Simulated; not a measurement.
Runs of the program on FeSe2. The structure is trigonal, space group R-3m (No. 166). Conventional cell: a = 3.769 Å, b = 3.769 Å, c = 17.091 Å, α = 90.00°, β = 90.00°, γ = 120.00°. Fe (site symmetry -3m) is surrounded by 6 Se at 2.58 Å. Around Se (site symmetry 3m) lie 3 Fe at 2.58 Å. The cell was built by a generator and needn't be a form met in nature.

```tsv
level	spin	U	fixed moment (μB)	gap on the mesh (eV)	pressure (GPa)	moment (μB)	largest force (eV/Å)
LDA+U	collinear, ferromagnetic start	Fe d U = 3 eV	-	none	(b)	3.75	(a)
PBEsol+U	collinear, ferromagnetic start	Fe d U = 3 eV	-	none	-5.1	4.01	0.04
PBEsol+U	collinear, ferromagnetic start	Fe d U = 3 eV	1.0	-	-10.0	-	1.17
LDA+U	collinear, program default start	Fe d U = 6 eV	-	none	(c)	4.04	0.04
```

Alike in all rows: task single point; potentials or basis all-electron LAPW, scalar-relativistic; cell as given; k mesh 6 × 6 × 6; cutoff (eV) 248; smearing gaussian 0.05 eV; basis error allowed 0.002 eV/atom.

**Question.** Fill in the values left out.

**Answer.** (a) 0.35; (b) -8.3; (c) -5.6.

Caveats: the k mesh is thin for a metal, which can move the energy by tens of meV per atom; the magnetic state may not be the lowest; U is the effective U less J, on atomic orbitals that reach past the spheres; a cell with one magnetic atom can't hold antiferromagnetic order, which such compounds often take (some runs); the total moment is fixed, so each spin has its own Fermi level (some runs); forces of over 1 eV/Å show positions far from the minimum, so gaps and moduli don't describe the material at rest (some runs).

A k mesh can miss the band edges, and the runs leave out spin-orbit coupling on Se.

A gap of «none» marks a metal or a gap under the smearing width.

Wall times with 3 atoms in the input: LDA+U single point (2 runs), 34 s to 5.4 min each; PBEsol+U single point (2 runs), 40 s to 9.8 min each. They ran on 4 threads of Intel Xeon at 2.5 GHz (Skylake/Cascade Lake). Launch command: `dft run input.yaml --threads 4 --pin off --max-ram 12288MiB --backend cpu --events-out ev --progress --plain --runs-dir out`. Each time covers all that its run computed. The hosts were shared, and the program was a development build.
